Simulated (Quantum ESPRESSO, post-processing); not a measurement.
# MgO(001), stepped through the number of layers, part 5 of 11

Wanted: a table for MgO(001) against the number of layers, and what can be fitted to it.

Quantum ESPRESSO 7.5; plane-wave DFT, PBE, GBRV ultrasoft pseudopotentials.

So far. Step 2 (Variable-cell relaxation of the reference):  The last row is no step: it is a fresh SCF in the final cell with a new plane-wave basis, +0 meV from the row before. Step 4 (Relaxation with pw.x, 3 layers): The relaxation lowers the energy by 4 meV an atom.

## 8. Electrostatic potential, 3 layers

Contents of m0.f1.pot.in:

```
&inputpp
  prefix = 'm0.f1'
  outdir = './out'
  filplot = 'm0.f1.pot.dat'
  plot_num = 11
/
```

On the command line:

```console
> OMP_NUM_THREADS=1 mpirun -n 8 pp.x -in m0.f1.pot.in > m0.f1.pot.out
```

What it wrote:

```text
[banner, memory and clock lines left out]
Program POST-PROC v.7.5 starts
[citation notice left out]

[...]
./out/m0.f1.save/

[...]
negative rho (up, down):  2.556E-04 0.000E+00

     Adding external electric field

     Computed dipole along edir(3) :
        Dipole                0.0510 Ry au,          0.1296 Debye
        Dipole field          0.0005 Ry au,

        E field amplitude [Ha a.u.]:  1.9447E-03
        Potential amp.        0.1046 Ry
        Total length         36.6942 bohr

     Calling punch_plot, plot_num =  11

     Adding external electric field

     Computed dipole along edir(3) :
        Dipole                0.0510 Ry au,          0.1296 Debye
        Dipole field          0.0005 Ry au,

        E field amplitude [Ha a.u.]:  1.9447E-03
        Potential amp.        0.1046 Ry
        Total length         36.6942 bohr

     Writing data to file  m0.f1.pot.dat
     Message from routine chdens:
     namelist plot not found or invalid, exiting
```

It took 0.84 s on 8 MPI ranks of Arm Neoverse V1, shared host; peak memory 0.1 GiB.

This step gave:

| Quantity | Value |
| --- | --- |
| slope of the potential above | 0.09999 eV/Å |
| upper vacuum line continued to the top atoms, over the valence top | 5.172 eV |
| slope of the potential below | 0.09997 eV/Å |
| lower vacuum line continued to the bottom atoms, over the valence top | 5.281 eV |

Electrostatic potential energy of an electron, with the sawtooth; zero at the highest filled level of the SCF mesh. The potential energy, planar mean by z:

| z (Å) | potential energy, planar mean (eV) |
| --- | --- |
| 0 | 4.86 |
| 1 | 4.59 |
| 2 | 4.69 |
| 3 | 4.78 |
| 4 | 4.88 |
| 5 | 4.98 |
| 6 | 4.96 |
| 7 | 3.20 |
| 8 | -15.1 |
| 9 | 2.03 |
| 10 | -14.5 |
| 11 | 1.71 |
| 12 | -11.1 |
| 13 | 1.54 |
| 14 | 5.13 |
| 15 | 5.43 |
| 16 | 5.54 |
| 17 | 5.64 |
| 18 | 5.75 |
| 19 | 5.85 |
| 20 | 5.25 |

The slope in the vacuum is 0.100 eV/Å for an applied 0.10 V/Å, as it should be.

## 9. Response between 0 and 0.1 V/A, ions held, 3 layers

The polarisability follows from the two dipoles.

Numbers from this step:

```
change of slope in the vacuum : 0.09999 eV/Å
polarisability a cell         : 3.886 Å³
sheet polarisability 4πα/A    : 5.399 Å
```

Change of the potential energy, second field less first against z:

| z (Å) | change of the potential energy, second field less first (eV) |
| --- | --- |
| 0.0 | -0.370 |
| 0.5 | -0.690 |
| 1.0 | -0.640 |
| 1.5 | -0.590 |
| 2.0 | -0.540 |
| 2.5 | -0.490 |
| 3.0 | -0.440 |
| 3.5 | -0.390 |
| 4.0 | -0.340 |
| 4.5 | -0.291 |
| 5.0 | -0.241 |
| 5.5 | -0.193 |
| 6.0 | -0.147 |
| 6.5 | -0.108 |
| 7.0 | -0.0797 |
| 7.5 | -0.0660 |
| 8.0 | -0.0579 |
| 8.5 | -0.0494 |
| 9.0 | -0.0334 |
| 9.5 | -0.0151 |
| 10.0 | -0.00261 |
| 10.5 | 0.00889 |
| 11.0 | 0.0247 |
| 11.5 | 0.0433 |
| 12.0 | 0.0543 |
| 12.5 | 0.0624 |
| 13.0 | 0.0721 |
| 13.5 | 0.0940 |
| 14.0 | 0.130 |
| 14.5 | 0.173 |
| 15.0 | 0.221 |
| 15.5 | 0.270 |
| 16.0 | 0.320 |
| 16.5 | 0.370 |
| 17.0 | 0.420 |
| 17.5 | 0.470 |
| 18.0 | 0.520 |
| 18.5 | 0.570 |
| 19.0 | 0.620 |
| 19.5 | 0.670 |
| 20.0 | 0.0232 |

## 10. Relaxation with pw.x, 3 layers: field 0.1 V/Å

Now the ions may follow the field.

Contents of m0.r1.in:

```
&control
  prefix = 'm0.r1'
  outdir = './out'
  pseudo_dir = './pseudo'
  nstep = 90
  forc_conv_thr = 6e-05
  calculation = 'relax'
  tefield = .true.
  dipfield = .true.
  etot_conv_thr = 1e-07
/
&system
  ibrav = 0
  nat = 6
  ntyp = 2
  ecutwfc = 40
  ecutrho = 200
  occupations = 'fixed'
  edir = 3
  emaxpos = 0.97
  eopreg = 0.04
  eamp = 0.00194469
/
&electrons
  conv_thr = 1e-10
  mixing_beta = 0.4
  electron_maxstep = 120
/
&ions
/
ATOMIC_SPECIES
  Mg  24.3050  mg_pbe_v1.4.uspp.F.UPF
  O   15.9990  o_pbe_v1.2.uspp.F.UPF
CELL_PARAMETERS angstrom
  3.00734847000000 0.00000000000000 0.00000000000000
  0.00000000000000 3.00734847000000 0.00000000000000
  0.00000000000000 0.00000000000000 20.22678107146949
ATOMIC_POSITIONS crystal
  Mg  0.000000000000 0.000000000000 0.395877379000
  O   0.500000000000 0.500000000000 0.393529594900
  Mg  0.500000000000 0.500000000000 0.500000000000
  O   0.000000000000 0.000000000000 0.500000000000
  Mg  0.000000000000 0.000000000000 0.604122621000
  O   0.500000000000 0.500000000000 0.606470405100
K_POINTS automatic
  6 6 1 0 0 0
```

On the command line:

```console
> OMP_NUM_THREADS=1 mpirun -n 8 pw.x -nk 2 -in m0.r1.in > m0.r1.out
```

What it wrote:

```text
[banner, memory and clock lines left out]
Program PWSCF v.7.5 starts
[citation notice left out]

[...]
bravais-lattice index     =            0
     lattice parameter (alat)  =       5.6831  a.u.
     unit-cell volume          =    1234.4994 (a.u.)^3
     number of atoms/cell      =            6
     number of atomic types    =            2
     number of electrons       =        48.00
     number of Kohn-Sham states=           24
     kinetic-energy cutoff     =      40.0000  Ry
     charge density cutoff     =     200.0000  Ry
     scf convergence threshold =      1.0E-10
     mixing beta               =       0.4000
     number of iterations used =            8  plain     mixing
     energy convergence thresh.=      1.0E-07
     force convergence thresh. =      6.0E-05
     Exchange-correlation= SLA  PW   PBE  PBE
                           (   1   4   3   4   0   0   0)
     nstep                     =           90

[...]
PseudoPot. # 1 for Mg read from file:
     ./pseudo/mg_pbe_v1.4.uspp.F.UPF
     Pseudo is Ultrasoft, Zval = 10.0
     Generated by new atomic code, or converted to UPF format
     Using radial grid of  821 points,  7 beta functions with:
                l(1) =   0
                l(2) =   0
                l(3) =   0
                l(4) =   1
                l(5) =   1
                l(6) =   2
                l(7) =   2
     Q(r) pseudized with  8 coefficients,  rinner =    1.200   1.200   1.200
                                                       1.200   1.200

     PseudoPot. # 2 for O  read from file:
     ./pseudo/o_pbe_v1.2.uspp.F.UPF
     Pseudo is Ultrasoft + core correction, Zval =  6.0
     Generated by new atomic code, or converted to UPF format
     Using radial grid of  737 points,  5 beta functions with:
                l(1) =   0
                l(2) =   0
                l(3) =   1
                l(4) =   1
                l(5) =   2
     Q(r) pseudized with  8 coefficients,  rinner =    0.900   0.900   0.900
                                                       0.900   0.900

     atomic species   valence    mass     pseudopotential
     Mg               10.00    24.30500     Mg( 1.00)
     O                 6.00    15.99900     O ( 1.00)

     No symmetry found

[...]
number of k points=    20
[...]
Dense  grid:    58881 G-vectors     FFT dimensions: (  25,  25, 180)

     Smooth grid:    42333 G-vectors     FFT dimensions: (  24,  24, 160)

     Check: negative core charge=   -0.000001

     Initial potential from superposition of free atoms

     starting charge      47.0993, renormalised to      48.0000

     negative rho (up, down):  5.691E-04 0.000E+00

     Adding external electric field

     Computed dipole along edir(3) :
        Dipole               -0.0000 Ry au,         -0.0000 Debye
        Dipole field         -0.0000 Ry au,

        E field amplitude [Ha a.u.]:  1.9447E-03
        Potential amp.        0.1427 Ry
        Total length         36.6942 bohr

     Starting wfcs are   27 randomized atomic wfcs

     per-process dynamical memory:    27.6 Mb

     Self-consistent Calculation

     iteration #  1     ecut=    40.00 Ry     beta= 0.40
     Davidson diagonalization with overlap
     ethr =  1.00E-02,  avg # of iterations =  2.0

     negative rho (up, down):  3.884E-04 0.000E+00

     Adding external electric field

     Computed dipole along edir(3) :
        Dipole                0.0319 Ry au,          0.0812 Debye
        Dipole field          0.0003 Ry au,

        E field amplitude [Ha a.u.]:  1.9447E-03
        Potential amp.        0.1188 Ry
        Total length         36.6942 bohr

     total energy              =    -473.20314517 Ry
     estimated scf accuracy    <       1.44419120 Ry

     iteration #  2     ecut=    40.00 Ry     beta= 0.40
[...]
negative rho (up, down):  3.145E-04 0.000E+00

[...]
Dipole                0.0526 Ry au,          0.1338 Debye
[...]
E field amplitude [Ha a.u.]:  1.9447E-03
[...]
total energy              =    -473.54843323 Ry
     estimated scf accuracy    <       0.12456402 Ry

     iteration #  3     ecut=    40.00 Ry     beta= 0.40
[...]
negative rho (up, down):  3.136E-04 0.000E+00

[...]
Dipole                0.0542 Ry au,          0.1379 Debye
[...]
E field amplitude [Ha a.u.]:  1.9447E-03
[...]
total energy              =    -473.54283091 Ry
     estimated scf accuracy    <       0.02930566 Ry

     iteration #  4     ecut=    40.00 Ry     beta= 0.40
[...]
negative rho (up, down):  3.030E-04 0.000E+00

[...]
Dipole                0.0501 Ry au,          0.1273 Debye
[...]
E field amplitude [Ha a.u.]:  1.9447E-03
[...]
total energy              =    -473.54544680 Ry
     estimated scf accuracy    <       0.00767802 Ry

     iteration #  5     ecut=    40.00 Ry     beta= 0.40
[...]
negative rho (up, down):  2.789E-04 0.000E+00

[...]
Dipole                0.0507 Ry au,          0.1288 Debye
[...]
E field amplitude [Ha a.u.]:  1.9447E-03
[...]
total energy              =    -473.54704415 Ry
     estimated scf accuracy    <       0.00033330 Ry

     iteration #  6     ecut=    40.00 Ry     beta= 0.40
[...]
negative rho (up, down):  2.657E-04 0.000E+00

[...]
Dipole                0.0510 Ry au,          0.1297 Debye
[...]
E field amplitude [Ha a.u.]:  1.9447E-03
[...]
total energy              =    -473.54702832 Ry
     estimated scf accuracy    <       0.00010171 Ry

[...]
iteration # 11     ecut=    40.00 Ry     beta= 0.40
[...]
negative rho (up, down):  2.559E-04 0.000E+00

[...]
Dipole                0.0510 Ry au,          0.1296 Debye
[...]
ewald contribution        =    1126.18628010 Ry
     electric field correction =      -0.00017180 Ry

     convergence has been achieved in  14 iterations

     negative rho (up, down):  2.556E-04 0.000E+00

     Forces acting on atoms (cartesian axes, Ry/au):

     atom    1 type  1   force =     0.00000000    0.00000000    0.00204317
     atom    2 type  2   force =     0.00000000    0.00000000   -0.00204922
     atom    3 type  1   force =     0.00000000   -0.00000000    0.00231404
     atom    4 type  2   force =     0.00000000    0.00000000   -0.00231165
     atom    5 type  1   force =    -0.00000001   -0.00000000    0.00205942
     atom    6 type  2   force =     0.00000000    0.00000000   -0.00205576

     Total force =     0.005248     Total SCF correction =     0.000014

     BFGS Geometry Optimization
     Energy error            =      2.8E-05 Ry
     Gradient error          =      2.3E-03 Ry/Bohr

     number of scf cycles    =   1
     number of bfgs steps    =   0

     energy             new  =    -473.5470513453 Ry

     new trust radius        =       0.0023140426 bohr
     new conv_thr            =            1.0E-10 Ry

ATOMIC_POSITIONS (crystal)
Mg               0.0000000002        0.0000000002        0.3959308328
O                0.5000000001        0.5000000002        0.3934759828
Mg               0.5000000006        0.4999999995        0.5000605405
O                0.0000000001        0.0000000003        0.4999395222
Mg              -0.0000000009       -0.0000000006        0.6041764999
O                0.5000000000        0.5000000003        0.6064166218

[...]
NEW-OLD atomic charge density approx. for the potential

     Check: negative core charge=   -0.000001

     negative rho (up, down):  2.558E-04 0.000E+00

     Adding external electric field

     Computed dipole along edir(3) :
        Dipole                0.0529 Ry au,          0.1345 Debye
        Dipole field          0.0005 Ry au,

        E field amplitude [Ha a.u.]:  1.9447E-03
        Potential amp.        0.1032 Ry
        Total length         36.6942 bohr

     per-process dynamical memory:    49.8 Mb

[...]
!    total energy              =    -473.54707145 Ry
[...]
Total force =     0.002456     Total SCF correction =     0.000024
[...]
number of bfgs steps    =   1
[...]
energy             new  =    -473.5470714466 Ry
[...]
new trust radius        =       0.0021385423 bohr
[...]
!    total energy              =    -473.54707749 Ry
[...]
Total force =     0.000580     Total SCF correction =     0.000005
[...]
number of bfgs steps    =   2
[...]
energy             new  =    -473.5470774941 Ry
[...]
new trust radius        =       0.0003634937 bohr
[...]
!    total energy              =    -473.54707780 Ry
[...]
Total force =     0.000394     Total SCF correction =     0.000009
[...]
number of bfgs steps    =   3
[...]
energy             new  =    -473.5470777966 Ry
[...]
new trust radius        =       0.0003998430 bohr
[...]
!    total energy              =    -473.54707796 Ry
[...]
Total force =     0.000203     Total SCF correction =     0.000003
[...]
number of bfgs steps    =   4
[...]
energy             new  =    -473.5470779614 Ry
[...]
new trust radius        =       0.0004333685 bohr
[...]
Self-consistent Calculation

     iteration #  1     ecut=    40.00 Ry     beta= 0.40
     Davidson diagonalization with overlap
     ethr =  1.00E-06,  avg # of iterations =  2.0

     Threshold (ethr) on eigenvalues was too large:
     Diagonalizing with lowered threshold

     Davidson diagonalization with overlap
     ethr =  3.22E-11,  avg # of iterations =  4.2

     negative rho (up, down):  2.557E-04 0.000E+00

     Adding external electric field

     Computed dipole along edir(3) :
        Dipole                0.0646 Ry au,          0.1643 Debye
        Dipole field          0.0007 Ry au,

        E field amplitude [Ha a.u.]:  1.9447E-03
        Potential amp.        0.0944 Ry
        Total length         36.6942 bohr

     total energy              =    -473.54707801 Ry
     estimated scf accuracy    <       0.00000007 Ry

[...]
iteration #  7     ecut=    40.00 Ry     beta= 0.40
[...]
negative rho (up, down):  2.557E-04 0.000E+00

[...]
Dipole                0.0647 Ry au,          0.1644 Debye
[...]
E field amplitude [Ha a.u.]:  1.9447E-03
[...]
End of self-consistent calculation

          k = 0.0000 0.0000 0.0000 (  5249 PWs)   bands (ev):

   -73.9721 -73.9618 -73.5939 -40.8133 -40.8035 -40.6979 -40.6979 -40.6870
   -40.6870 -40.3691 -40.3609 -40.3609 -17.9297 -17.0551 -16.7417  -4.5155
    -3.0180  -2.2247  -2.2247  -1.8638  -1.5107  -1.5107  -1.2077  -1.2077

          k = 0.0000 0.1667 0.0000 (  5263 PWs)   bands (ev):

   -73.9714 -73.9612 -73.5933 -40.8125 -40.8027 -40.7078 -40.6969 -40.6966
   -40.6858 -40.3709 -40.3681 -40.3597 -17.7664 -16.9333 -16.6791  -4.4181
    -3.5547  -2.5925  -2.4476  -2.1592  -1.9866  -1.4895  -1.4372  -1.2440

[...]
highest occupied level (ev):    -1.2077

!    total energy              =    -473.54707802 Ry
     estimated scf accuracy    <          1.1E-12 Ry

     The total energy is the sum of the following terms:
     one-electron contribution =   -3049.89703183 Ry
     hartree contribution      =    1523.35455951 Ry
     xc contribution           =     -73.17282284 Ry
     ewald contribution        =    1126.16842614 Ry
     electric field correction =      -0.00020901 Ry

     convergence has been achieved in   7 iterations

     negative rho (up, down):  2.557E-04 0.000E+00

     Forces acting on atoms (cartesian axes, Ry/au):

     atom    1 type  1   force =    -0.00000000   -0.00000000   -0.00001900
     atom    2 type  2   force =     0.00000000   -0.00000000   -0.00001157
     atom    3 type  1   force =    -0.00000000    0.00000000    0.00002236
     atom    4 type  2   force =    -0.00000000   -0.00000000    0.00001264
     atom    5 type  1   force =     0.00000000    0.00000000   -0.00000753
     atom    6 type  2   force =    -0.00000000   -0.00000000    0.00000310

     Total force =     0.000035     Total SCF correction =     0.000004
     SCF correction compared to forces is large: reduce conv_thr to get better values
     Energy error            =      5.7E-08 Ry
     Gradient error          =      2.2E-05 Ry/Bohr

     bfgs converged in   6 scf cycles and   5 bfgs steps
     (criteria: energy <  1.0E-07 Ry, force <  6.0E-05 Ry/Bohr)

     End of BFGS Geometry Optimization

     Final energy             =    -473.5470780189 Ry

     File ./out/m0.r1.bfgs deleted, as requested
Begin final coordinates

ATOMIC_POSITIONS (crystal)
Mg               0.0000000002        0.0000000002        0.3959917624
O                0.5000000001        0.5000000002        0.3933968044
Mg               0.5000000002        0.4999999999        0.5000972264
O                0.0000000001        0.0000000000        0.4999333190
Mg              -0.0000000005       -0.0000000002        0.6042408409
O                0.4999999998        0.5000000000        0.6063400469
End final coordinates

[...]
```

Elapsed: 38 s, on 8 MPI ranks; peak memory 0.64 GiB.

Hardly anything moved in the relaxation; the energy changed by under 0.2 meV an atom.

This step gave:

```
free energy                    : -6442.9362 eV
dipole along the normal        : 0.03423 e·Å
valence top, on the run's zero : -1.208 eV
```

## 11. Potential by pp.x, 3 layers

Contents of m0.r1.pot.in:

```
&inputpp
  prefix = 'm0.r1'
  outdir = './out'
  filplot = 'm0.r1.pot.dat'
  plot_num = 11
/
```

On the command line:

```console
> OMP_NUM_THREADS=1 mpirun -n 8 pp.x -in m0.r1.pot.in > m0.r1.pot.out
```

What it wrote:

```text
[banner, memory and clock lines left out]
Program POST-PROC v.7.5 starts
[citation notice left out]

[...]
./out/m0.r1.save/

[...]
negative rho (up, down):  2.557E-04 0.000E+00

     Adding external electric field

     Computed dipole along edir(3) :
        Dipole                0.0647 Ry au,          0.1644 Debye
        Dipole field          0.0007 Ry au,

        E field amplitude [Ha a.u.]:  1.9447E-03
        Potential amp.        0.0944 Ry
        Total length         36.6942 bohr

     Calling punch_plot, plot_num =  11

     Adding external electric field

     Computed dipole along edir(3) :
        Dipole                0.0647 Ry au,          0.1644 Debye
        Dipole field          0.0007 Ry au,

        E field amplitude [Ha a.u.]:  1.9447E-03
        Potential amp.        0.0944 Ry
        Total length         36.6942 bohr

     Writing data to file  m0.r1.pot.dat
     Message from routine chdens:
     namelist plot not found or invalid, exiting
```

Run time: 0.84 s. Hardware: 8 MPI ranks; peak memory 0.1 GiB.

Numbers from this step:

| Property | Result |
| --- | --- |
| upper vacuum line continued to the top atoms, over the valence top | 5.107 eV |
| slope of the potential below | 0.09998 eV/Å |
| lower vacuum line continued to the bottom atoms, over the valence top | 5.361 eV |

Electrostatic potential energy of an electron, with the sawtooth; zero at the highest filled level of the SCF mesh. The potential energy, planar mean by z:

z (Å), potential energy, planar mean (eV) and a bar from the least value:
```
        0        4.9 #############################
        1        4.7 ############################
        2        4.8 #############################
        3        4.9 #############################
        4        5.0 #############################
        5        5.1 #############################
        6        5.0 #############################
        7        3.3 ##########################
        8      -15.1 
        9        2.1 #########################
       10      -14.5 #
       11        1.7 ########################
       12      -11.1 ######
       13        1.5 ########################
       14        5.1 #############################
       15        5.4 #############################
       16        5.5 ##############################
       17        5.6 ##############################
       18        5.7 ##############################
       19        5.8 ##############################
       20        5.3 #############################
```

The slope in the vacuum is 0.100 eV/Å for an applied 0.10 V/Å, as it should be.

## 12. Response between 0 and 0.1 V/A, ions free, 3 layers

The response with the ions free follows from the relaxed dipole.

Numbers from this step:

| Quantity | Value |
| --- | --- |
| polarisability a cell | 4.929 Å³ |
| sheet polarisability 4πα/A | 6.849 Å |

Table of change of the potential energy, second field less first by z:

| z (Å) | change of the potential energy, second field less first (eV) |
| --- | --- |
| 0.0 | -0.334 |
| 0.5 | -0.619 |
| 1.0 | -0.569 |
| 1.5 | -0.519 |
| 2.0 | -0.469 |
| 2.5 | -0.419 |
| 3.0 | -0.369 |
| 3.5 | -0.319 |
| 4.0 | -0.269 |
| 4.5 | -0.219 |
| 5.0 | -0.169 |
| 5.5 | -0.121 |
| 6.0 | -0.0746 |
| 6.5 | -0.0334 |
| 7.0 | -0.00521 |
| 7.5 | -0.0124 |
| 8.0 | -4.8e-4 |
| 8.5 | -0.0199 |
| 9.0 | -0.0139 |
| 9.5 | 0.00673 |
| 10.0 | 0.00109 |
| 10.5 | -0.00693 |
| 11.0 | 0.00318 |
| 11.5 | 0.0230 |
| 12.0 | -0.00174 |
| 12.5 | 0.0157 |
| 13.0 | 5.8e-5 |
| 13.5 | 0.0177 |
| 14.0 | 0.0549 |
| 14.5 | 0.0997 |
| 15.0 | 0.148 |
| 15.5 | 0.197 |
| 16.0 | 0.247 |
| 16.5 | 0.296 |
| 17.0 | 0.346 |
| 17.5 | 0.396 |
| 18.0 | 0.446 |
| 18.5 | 0.496 |
| 19.0 | 0.546 |
| 19.5 | 0.596 |
| 20.0 | 0.0180 |

(Continued in part 6 of 11.)

[Logs are printed without paths, hosts, clocks, repeated set-up lines and the standing remarks that a program may print on its own settings, such as how far it seeks lower states.]

[Hosts, paths, dates, database ids (printed as entryN), source tags and the programs' standing remarks are cut or masked in the printed files.]

[Maps of the electrostatic potential energy from the unnamed code leave out the sawtooth potential of an applied field or a dipole correction, so their vacuum need not be flat; planar profiles and work functions include it.]
